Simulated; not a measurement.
Elements on the sites of an ideal diamond lattice, at a guessed lattice constant:

```
CELL_PARAMETERS angstrom
2.24566 2.24566 4.49132
-2.24566 -2.24566 4.49132
6.73698 -4.49132 2.24566
ATOMIC_POSITIONS crystal
C 0.20000 0.00000 0.60000
C 0.10000 0.50000 0.80000
C 0.00000 0.00000 0.00000
C 0.70000 0.50000 0.60000
C 0.50000 0.50000 0.00000
C 0.47500 0.37500 0.80000
C 0.97500 0.87500 0.80000
C 0.17500 0.87500 0.40000
C 0.07500 0.37500 0.60000
C 0.87500 0.37500 0.00000
Si 0.60000 0.00000 0.80000
Si 0.40000 0.00000 0.20000
Si 0.30000 0.50000 0.40000
Si 0.80000 0.00000 0.40000
Si 0.90000 0.50000 0.20000
Si 0.57500 0.87500 0.60000
Si 0.37500 0.87500 0.00000
Si 0.77500 0.87500 0.20000
Si 0.67500 0.37500 0.40000
Si 0.27500 0.37500 0.20000
```

Cell and atoms were relaxed without symmetry on coarser meshes and computed once more. Method: DFT PBE, scalar-relativistic, plane waves, PAW.

Plane waves to 420 eV, a k mesh through Γ of 7×7×4 on the computed 20-atom cell and Gaussian smearing (0.10 eV); no spin polarisation.

The relaxation ran on 3×3×2 (shifted) and then 4×4×3 k points with a smearing of 0.1 eV, from sites shaken by 0.02 Å.

**Question.** What does the relaxation give?

**Answer.** A volume of 12.88 Å³/atom and a gap on the mesh of 0.62 eV. It lies 0.48 eV/atom above the elements' standard states (static lattices, no corrections for gases). The atoms leave their sites by 0.51 Å (root mean square) and 0.97 Å at most, and the cell stretches by up to 7.8 % at fixed volume, so the lattice hasn't survived.

```yaml
crystal:
  lattice:
    - [2.49905, 2.53213, 4.68731]
    - [-2.54464, -2.53334, 4.73466]
    - [6.64419, -4.16025, 2.31032]
  atoms:
    - { symbol: C, position: [0.20311, 0.91204, 0.61958] }
    - { symbol: C, position: [0.00306, 0.39545, 0.79243] }
    - { symbol: C, position: [0.04035, 0.01896, 0.94121] }
    - { symbol: C, position: [0.69808, 0.50838, 0.64182] }
    - { symbol: C, position: [0.43509, 0.52220, 0.96166] }
    - { symbol: C, position: [0.55731, 0.39691, 0.80978] }
    - { symbol: C, position: [0.00915, 0.96293, 0.77429] }
    - { symbol: C, position: [0.17350, 0.87912, 0.44890] }
    - { symbol: C, position: [0.96869, 0.47459, 0.64302] }
    - { symbol: C, position: [0.98775, 0.28845, 0.94496] }
    - { symbol: Si, position: [0.65415, 0.05644, 0.80404] }
    - { symbol: Si, position: [0.38388, 0.98173, 0.23122] }
    - { symbol: Si, position: [0.23958, 0.54288, 0.44836] }
    - { symbol: Si, position: [0.85338, 0.97823, 0.40361] }
    - { symbol: Si, position: [0.90174, 0.47605, 0.14850] }
    - { symbol: Si, position: [0.54833, 0.84038, 0.61653] }
    - { symbol: Si, position: [0.35780, 0.85731, 0.98389] }
    - { symbol: Si, position: [0.82559, 0.88340, 0.14099] }
    - { symbol: Si, position: [0.66025, 0.38495, 0.44014] }
    - { symbol: Si, position: [0.28724, 0.38603, 0.18046] }
```

An odd mesh misses points on the zone edge, so a gap read on it can be too wide.

This form isn't the usual stable structure of the compound.

Cost: 2 runs of about 15 core-minutes in all (earlier runs that led there not counted), on Arm Neoverse N1 (shared hosts).